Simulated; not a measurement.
# A two-dimensional sheet of GaSb of the honeycomb type: a line through an energy map

Aim: follow the energy of a two-dimensional sheet of GaSb of the honeycomb type (2 atoms in the cell) along one coordinate, buckling: height of Ga1 above Sb2, with the other held at lattice constant a of the sheet (both vectors scaled alike) = 4.274 Å.

Program: an electronic-structure code. Level of theory: DFT PBE+D3(BJ), scalar-relativistic, plane waves, PAW. These are calculated values, not measurements.

28 further runs of the same task are left out: 28 set aside as unsound or not needed.

## 1. Starting point

Symmetry: P3m1, No. 156, trigonal system. Conventional cell: a = 4.274 Å, b = 4.274 Å, c = 28.000 Å, α = 90.00°, β = 90.00°, γ = 120.00°. Around Ga (site symmetry 3m) lie 3 Sb at 2.47 Å. Around Sb (site symmetry 3m) lie 3 Ga at 2.47 Å.

As a file:

```
CELL_PARAMETERS angstrom
4.27400 0.00000 0.00000
-2.13700 3.70139 0.00000
0.00000 0.00000 28.00000
ATOMIC_POSITIONS crystal
Ga 0.33333 0.66667 0.50270
Sb 0.66667 0.33333 0.49730
```

This is the geometry of the first run shown, built on a cell relaxed beforehand with the same method.

## 2. What is varied

Atoms count from 1 in the order of the input.

The lattice constant and the buckling of a sheet are varied, nothing relaxed.

First coordinate, lattice constant a of the sheet (both vectors scaled alike): 8 values from 4.023 to 4.610 Å. Second coordinate, buckling: height of Ga1 above Sb2: 8 values from 0.000 to 1.058 Å.

Nothing else is relaxed. Points are written as (first, second).

## 3. The run at (4.274 Å, 0.151 Å)

The sheet is isolated along c: the input cuts the Coulomb interaction between periodic copies.

Input file input.yaml:

```yaml
crystal:
  lattice:
    - [4.274, 0.0, 0.0]
    - [-2.137, 3.7013925758, 0.0]
    - [0.0, 0.0, 28.0]
  atoms:
    - { symbol: Ga, position: [0.3333333333, 0.6666666667, 0.5026964286] }
    - { symbol: Sb, position: [0.6666666667, 0.3333333333, 0.4973035714] }
  periodic: [true, true, false]
basis:
  ecutwfc: 420
kpoints:
  mp_grid: { grid: [9, 9, 1] }
hamiltonian:
  xc: pbe
  dispersion: d3bj
scf:
  occupations: { method: gaussian, width: 0.01 }
output:
  forces: true
  stress: true
  eigenvalues: true
```

Command:

```
$ dft run input.yaml --threads 1 --pin off --max-ram 3072MiB --backend cpu --events-out ev --progress --plain --runs-dir out
```

What it wrote, shortened:

```text
Warning: RAYON_NUM_THREADS=1 ignored (pool sized by the plan → 1); use --threads N
[...]
Pseudopotentials: kind: paw
Pseudopotential: Ga, paw, valence charge 13, recommended cutoff 420 eV (normal), Ga.paw
Pseudopotential: Sb, paw, valence charge 15, recommended cutoff 420 eV (normal), Sb.paw
Functional definition: PBE
[...]
Crystal: 2 atoms, lattice volume = 442.953 Å³
Basis set: ecut = 420 eV, 8655 PW (Γ), exchange–correlation on 60×60×384 points (8 copies of the dense FFT grid, shifted against one another)
Bands: 18, of which v1, the nominal top of the filled ones, is band 14 counted from 1 (13 counted from 0)
Symmetry: 6 space group operations
Space group: P3m1 (ITA 156), of the structure as read, at distance tolerance 7.6e-5 Å
k-points: 12 of 81 (time reversal used)
[...]
SCF iter   1: F=—  HF=-10267.090277 eV  |F-HF|=—  |Δ(HF+E_count)|=         —  Δρ=1.05e-3  dr2=9.67e-3  ethr=1.77e-3  ⟨swp⟩=11.7  Hψ=1605  notcnv=0
[...]
SCF iter   7: F=-10267.088493 eV  HF=-10267.088493 eV  |F-HF|=1.23e-8  |Δ(HF+E_count)|=   4.36e-7  Δρ=3.49e-6  dr2=6.97e-8  ethr=3.57e-10  ⟨swp⟩=12.0  Hψ=1342  notcnv=0
[...]
SCF converged after 7 iterations
Free energy (F): -10267.088493 eV
[...]
E sigma→0 (E₀):  -10267.088493 eV
Fermi energy:    -4.806000 eV
[...]
--- Forces (eV/Å), atoms counted from 1 ---
  atom   1  Ga    -0.00000000    -0.00000000     0.31534593
  atom   2  Sb     0.00000000     0.00000000    -0.31539650
[...]
--- 2D stress c σ (N/m, compression-positive) ---
        2.650109      -0.000000       0.000000
        0.000000       2.650109       0.000000
        0.000000       0.000000       0.000000
  P = ½ c Tr σ = 2.6501 N/m
--- Band table (eV; the first three rows and the last of 12) ---
  k-point 0: bands = ["-33.4293", "-33.4293", "-33.2795", "-33.2795", "-33.2764", "-20.0939", "-20.0588", "-20.0588", "-19.9928", "-19.9928", "-15.6911", "-7.1137", "-5.6485", "-5.6485", "-4.7014", "-1.2810", "-1.0144", "-1.0144"]
[...]
  ° read free of the cell's end (the report's vacuum.weakly_bound_levels)
```

Run time: 11 s. Hardware: 1 thread of Arm Neoverse V1, shared host; peak memory 0.51 GiB.

From the log: gap on the mesh 0.21 eV (a mesh can miss band crossings, so it may be none).

## 4. Grid point (4.274 Å, 0.302 Å)

Input file input.yaml:

```yaml
crystal:
  lattice:
    - [4.274, 0.0, 0.0]
    - [-2.137, 3.7013925758, 0.0]
    - [0.0, 0.0, 28.0]
  atoms:
    - { symbol: Ga, position: [0.3333333333, 0.6666666667, 0.5053928571] }
    - { symbol: Sb, position: [0.6666666667, 0.3333333333, 0.4946071429] }
  periodic: [true, true, false]
basis:
  ecutwfc: 420
kpoints:
  mp_grid: { grid: [9, 9, 1] }
hamiltonian:
  xc: pbe
  dispersion: d3bj
scf:
  occupations: { method: gaussian, width: 0.01 }
output:
  forces: true
  stress: true
  eigenvalues: true
  write_density: true
  write_potential: true
  elf: true
  volumetric_format: npy
```

Command:

```
$ dft run input.yaml --threads 1 --pin off --max-ram 3072MiB --backend cpu --events-out ev --progress --plain --runs-dir out
```

What it wrote, shortened:

```text
Warning: RAYON_NUM_THREADS=1 ignored (pool sized by the plan → 1); use --threads N
[...]
[... 4 set-up lines as earlier in the session ...]
[...]
Crystal: 2 atoms, lattice volume = 442.953 Å³
Basis set: ecut = 420 eV, 8655 PW (Γ), exchange–correlation on 60×60×384 points (8 copies of the dense FFT grid, shifted against one another)
Bands: 18, of which v1, the nominal top of the filled ones, is band 14 counted from 1 (13 counted from 0)
[... 2 set-up lines as earlier in the session ...]
k-points: 12 of 81 (time reversal used)
[...]
SCF iter   1: F=—  HF=-10267.154299 eV  |F-HF|=—  |Δ(HF+E_count)|=         —  Δρ=9.58e-4  dr2=7.09e-3  ethr=1.77e-3  ⟨swp⟩=11.8  Hψ=1599  notcnv=0
[...]
SCF iter   8: F=-10267.153604 eV  HF=-10267.153604 eV  |F-HF|=7.02e-8  |Δ(HF+E_count)|=   3.25e-8  Δρ=9.24e-7  dr2=2.60e-9  ethr=3.57e-10  ⟨swp⟩=14.8  Hψ=1758  notcnv=0
[...]
SCF converged after 8 iterations
Free energy (F): -10267.153604 eV
[...]
E sigma→0 (E₀):  -10267.153604 eV
Fermi energy:    -4.717786 eV
[...]
--- Forces (eV/Å), atoms counted from 1 ---
  atom   1  Ga    -0.00000000    -0.00000000     0.52110439
  atom   2  Sb     0.00000000     0.00000000    -0.52111016
[...]
--- 2D stress c σ (N/m, compression-positive) ---
        2.411223       0.000000       0.000000
       -0.000000       2.411223       0.000000
        0.000000       0.000000       0.000000
  P = ½ c Tr σ = 2.4112 N/m
--- Band table (eV; the first three rows and the last of 12) ---
  k-point 0: bands = ["-33.3366", "-33.3366", "-33.2070", "-33.2070", "-33.2047", "-19.9759", "-19.9282", "-19.9282", "-19.8768", "-19.8768", "-15.5824", "-7.1692", "-5.5104", "-5.5104", "-4.5195", "-1.4063", "-0.9322", "-0.9322"]
[...]
  ° read free of the cell's end (the report's vacuum.weakly_bound_levels)
```

Wall time 17 s (1 thread of Arm Neoverse V1, shared host); peak memory 0.51 GiB.

Read from this run: gap on the mesh 0.40 eV (a mesh can miss band crossings, so it may be none).

Density in a lattice plane of the grid's cell (edges 4.27 and 28.00 Å, at 0.333 of the third edge), which holds Sb.

Ten even steps from '0' (0.00 e/Å³) to '9' (18.36 e/Å³):
```
000000
000000
000000
000000
000000
000000
000000
000000
000000
000090
000000
000000
000000
000000
000000
000000
000000
000000
000000
000000
```
Columns run along the first of these edges and rows up along the second, over one cell in 6 and 20 even steps from the bottom left corner. Atoms in the plane (fractional): Sb at (0.67, 0.49).

ELF in the same plane.

Ten even steps from '0' (0.00) to '9' (0.75):
```
000000
000000
000000
000000
000000
000000
000000
000121
525898
747303
515999
000463
000000
000000
000000
000000
000000
000000
000000
000000
```
Columns run along the first of these edges and rows up along the second, over one cell in 6 and 20 even steps from the bottom left corner. Atoms in the plane (fractional): Sb at (0.67, 0.49).

Both are smooth fields of the valence electrons: close to the nuclei they are not physical.

Outside the cores ELF peaks at 0.82 beside Sb, off the lines to its neighbours, 1.7 Å from Sb; 0.71 outside the outer layer, 1.4 Å from Sb.

## 5. Grid point (4.274 Å, 0.755 Å)

Input file input.yaml:

```yaml
crystal:
  lattice:
    - [4.274, 0.0, 0.0]
    - [-2.137, 3.7013925758, 0.0]
    - [0.0, 0.0, 28.0]
  atoms:
    - { symbol: Ga, position: [0.3333333333, 0.6666666667, 0.5134821429] }
    - { symbol: Sb, position: [0.6666666667, 0.3333333333, 0.4865178571] }
  periodic: [true, true, false]
basis:
  ecutwfc: 420
kpoints:
  mp_grid: { grid: [9, 9, 1] }
hamiltonian:
  xc: pbe
  dispersion: d3bj
scf:
  occupations: { method: gaussian, width: 0.01 }
output:
  forces: true
  stress: true
  eigenvalues: true
```

Command:

```
$ dft run input.yaml --threads 1 --pin off --max-ram 3072MiB --backend cpu --events-out ev --progress --plain --runs-dir out
```

What it wrote, shortened:

```text
Warning: RAYON_NUM_THREADS=1 ignored (pool sized by the plan → 1); use --threads N
[...]
[... 4 set-up lines as earlier in the session ...]
[...]
Crystal: 2 atoms, lattice volume = 442.953 Å³
Basis set: ecut = 420 eV, 8655 PW (Γ), exchange–correlation on 60×60×384 points (8 copies of the dense FFT grid, shifted against one another)
Bands: 18, of which v1, the nominal top of the filled ones, is band 14 counted from 1 (13 counted from 0)
[... 2 set-up lines as earlier in the session ...]
k-points: 12 of 81 (time reversal used)
[...]
SCF iter   1: F=—  HF=-10267.333789 eV  |F-HF|=—  |Δ(HF+E_count)|=         —  Δρ=9.80e-4  dr2=1.53e-2  ethr=1.77e-3  ⟨swp⟩=11.5  Hψ=1560  notcnv=0
[...]
SCF iter   8: F=-10267.333635 eV  HF=-10267.333635 eV  |F-HF|=2.93e-9  |Δ(HF+E_count)|=   2.74e-7  Δρ=2.28e-6  dr2=3.94e-8  ethr=3.57e-10  ⟨swp⟩=9.1  Hψ=1432  notcnv=0
[...]
SCF converged after 8 iterations
Free energy (F): -10267.333635 eV
[...]
E sigma→0 (E₀):  -10267.333635 eV
Fermi energy:    -4.156152 eV
[...]
--- Forces (eV/Å), atoms counted from 1 ---
  atom   1  Ga     0.00000000    -0.00000000    -0.02518047
  atom   2  Sb     0.00000000     0.00000000     0.02515645
[...]
--- 2D stress c σ (N/m, compression-positive) ---
        0.912004      -0.000000       0.000000
       -0.000000       0.912004       0.000000
        0.000000       0.000000       0.000000
  P = ½ c Tr σ = 0.9120 N/m
--- Band table (eV; the first three rows and the last of 12) ---
  k-point 0: bands = ["-32.8372", "-32.8372", "-32.8071", "-32.8002", "-32.8002", "-19.3533", "-19.2973", "-19.2973", "-19.2301", "-19.2301", "-14.8923", "-7.4852", "-4.6778", "-4.6778", "-3.4951", "-2.0407", "-0.4569", "-0.4569"]
[...]
  ° read free of the cell's end (the report's vacuum.weakly_bound_levels)
```

It took 11 s on 1 thread of Arm Neoverse V1, shared host; peak memory 0.5 GiB.

From the log: gap on the mesh 1.04 eV; ionisation potential 4.41 eV (top face), 4.95 eV (bottom face); electron affinity 3.36 eV (top face), 3.91 eV (bottom face).

## 6. Point (4.274 Å, 0.907 Å)

Changes to input.yaml since step 5:

```diff
@@ -6,4 +6,4 @@
   atoms:
-    - { symbol: Ga, position: [0.3333333333, 0.6666666667, 0.5134821429] }
-    - { symbol: Sb, position: [0.6666666667, 0.3333333333, 0.4865178571] }
+    - { symbol: Ga, position: [0.3333333333, 0.6666666667, 0.5161964286] }
+    - { symbol: Sb, position: [0.6666666667, 0.3333333333, 0.4838035714] }
   periodic: [true, true, false]
```

Command:

```
$ dft run input.yaml --threads 1 --pin off --max-ram 3072MiB --backend cpu --events-out ev --progress --plain --runs-dir out
```

What it wrote, shortened:

```text
Warning: RAYON_NUM_THREADS=1 ignored (pool sized by the plan → 1); use --threads N
[...]
[... 4 set-up lines as earlier in the session ...]
[...]
Crystal: 2 atoms, lattice volume = 442.953 Å³
Basis set: ecut = 420 eV, 8655 PW (Γ), exchange–correlation on 60×60×384 points (8 copies of the dense FFT grid, shifted against one another)
Bands: 18, of which v1, the nominal top of the filled ones, is band 14 counted from 1 (13 counted from 0)
[... 2 set-up lines as earlier in the session ...]
k-points: 12 of 81 (time reversal used)
[...]
SCF converged after 9 iterations
an eigenvalue changed by more than its tolerance at an iteration that met the thresholds in force, so the SCF went on 1 time: the last check found none over its tolerance
Free energy (F): -10267.291590 eV
[...]
E sigma→0 (E₀):  -10267.291590 eV
Fermi energy:    -4.019171 eV
[...]
--- Forces (eV/Å), atoms counted from 1 ---
  atom   1  Ga    -0.00000000     0.00000000    -0.54588075
  atom   2  Sb     0.00000000     0.00000000     0.54586949
[...]
--- 2D stress c σ (N/m, compression-positive) ---
        0.338188      -0.000000       0.000000
       -0.000000       0.338188       0.000000
        0.000000       0.000000       0.000000
  P = ½ c Tr σ = 0.3382 N/m
--- Band table (eV; the first three rows and the last of 12) ---
  k-point 0: bands = ["-32.6519", "-32.6514", "-32.6514", "-32.6338", "-32.6338", "-19.1263", "-19.0778", "-19.0778", "-18.9915", "-18.9915", "-14.5732", "-7.6153", "-4.3129", "-4.3129", "-3.1296", "-2.2296 (-2.2296°)", "-0.2884", "-0.2598"]
[...]
  ° read free of the cell's end (the report's vacuum.weakly_bound_levels)
```

Run time: 14 s. Hardware: 1 thread of Arm Neoverse V1, shared host; peak memory 0.51 GiB.

This gives gap on the mesh 0.59 eV (a mesh can miss band crossings, so it may be none).

## 7. Grid point (4.274 Å, 1.058 Å)

Changes to input.yaml since step 6:

```diff
@@ -6,4 +6,4 @@
   atoms:
-    - { symbol: Ga, position: [0.3333333333, 0.6666666667, 0.5161964286] }
-    - { symbol: Sb, position: [0.6666666667, 0.3333333333, 0.4838035714] }
+    - { symbol: Ga, position: [0.3333333333, 0.6666666667, 0.5188928571] }
+    - { symbol: Sb, position: [0.6666666667, 0.3333333333, 0.4811071429] }
   periodic: [true, true, false]
```

Command:

```
$ dft run input.yaml --threads 1 --pin off --max-ram 3072MiB --backend cpu --events-out ev --progress --plain --runs-dir out
```

What it wrote, shortened:

```text
Warning: RAYON_NUM_THREADS=1 ignored (pool sized by the plan → 1); use --threads N
[...]
[... 4 set-up lines as earlier in the session ...]
[...]
Crystal: 2 atoms, lattice volume = 442.953 Å³
Basis set: ecut = 420 eV, 8655 PW (Γ), exchange–correlation on 60×60×384 points (8 copies of the dense FFT grid, shifted against one another)
Bands: 18, of which v1, the nominal top of the filled ones, is band 14 counted from 1 (13 counted from 0)
[... 2 set-up lines as earlier in the session ...]
k-points: 12 of 81 (time reversal used)
[...]
SCF converged after 9 iterations
an eigenvalue changed by more than its tolerance at an iteration that met the thresholds in force, so the SCF went on 2 times, its first undamped step at iteration 8: the last check found none over its tolerance
Free energy (F): -10267.165291 eV
[...]
E sigma→0 (E₀):  -10267.165291 eV
Fermi energy:    -3.876711 eV
[...]
--- Forces (eV/Å), atoms counted from 1 ---
  atom   1  Ga    -0.00000000     0.00000000    -1.13206193
  atom   2  Sb     0.00000000     0.00000000     1.13219067
[...]
--- 2D stress c σ (N/m, compression-positive) ---
       -0.141356      -0.000000       0.000000
       -0.000000      -0.141356      -0.000000
        0.000000       0.000000       0.000000
  P = ½ c Tr σ = -0.1414 N/m
--- Band table (eV; the first three rows and the last of 12) ---
  k-point 0: bands = ["-32.5038", "-32.4910", "-32.4910", "-32.4572", "-32.4572", "-18.9227", "-18.8805", "-18.8805", "-18.7809", "-18.7809", "-14.2356", "-7.7478", "-3.9371", "-3.9371", "-2.9480", "-2.2390 (-2.2390°)", "-0.3133", "-0.0665"]
[...]
  ° read free of the cell's end (the report's vacuum.weakly_bound_levels)
```

Wall time 15 s (1 thread of Arm Neoverse V1, shared host); peak memory 0.51 GiB.

This gives gap on the mesh 0.12 eV (a mesh can miss band crossings, so it may be none).

## 8. The line in numbers

| buckling: height of Ga1 above Sb2 (Å) | step | energy (meV/atom) | slope (meV/atom per Å) | band gap on the k-mesh (eV) |
| --- | --- | --- | --- | --- |
| 0.000 | – | 135 | 0 | 0.14 |
| 0.151 | 3 | 123 | −158 | 0.21 |
| 0.302 | 4 | 90 | −261 | 0.40 |
| 0.453 | – | 49 | −271 | 0.68 |
| 0.604 | – | 13 | −177 | 1.04 |
| 0.755 | 5 | 0 | 13 | 1.04 |
| 0.907 | 6 | 21 | 273 | 0.59 |
| 1.058 | 7 | 84 | 566 | 0.12 |

Energies count from the lowest point of the line. Rows without a step come from runs not printed here or follow by symmetry. Slopes come from the forces (and the stress, where the cell changes), not from differences of energies.

Along the line the energy is lowest at 0.755 Å. Energies and slopes round the minimum, fitted together, put the minimum at 0.7464 Å, with a curvature of about 1500 meV/atom per Å². The well is lopsided: two grid steps out, the energy rises by 49 meV/atom towards smaller values and 84 meV/atom towards larger ones. The highest point computed, at 0.000 Å, lies 135 meV/atom above the lowest. This is one cut through a surface in two coordinates; the map's lowest point lies off it. The gap on the mesh closes on part of the grid. These runs have no spin-orbit coupling; with Sb it would split and shift bands.

The gaps are Kohn-Sham values of a semilocal functional, not quasiparticle or optical gaps. Such gaps usually fall short of the measured ones; spin-orbit coupling, left out here, narrows gaps with Sb, so the two errors partly cancel.
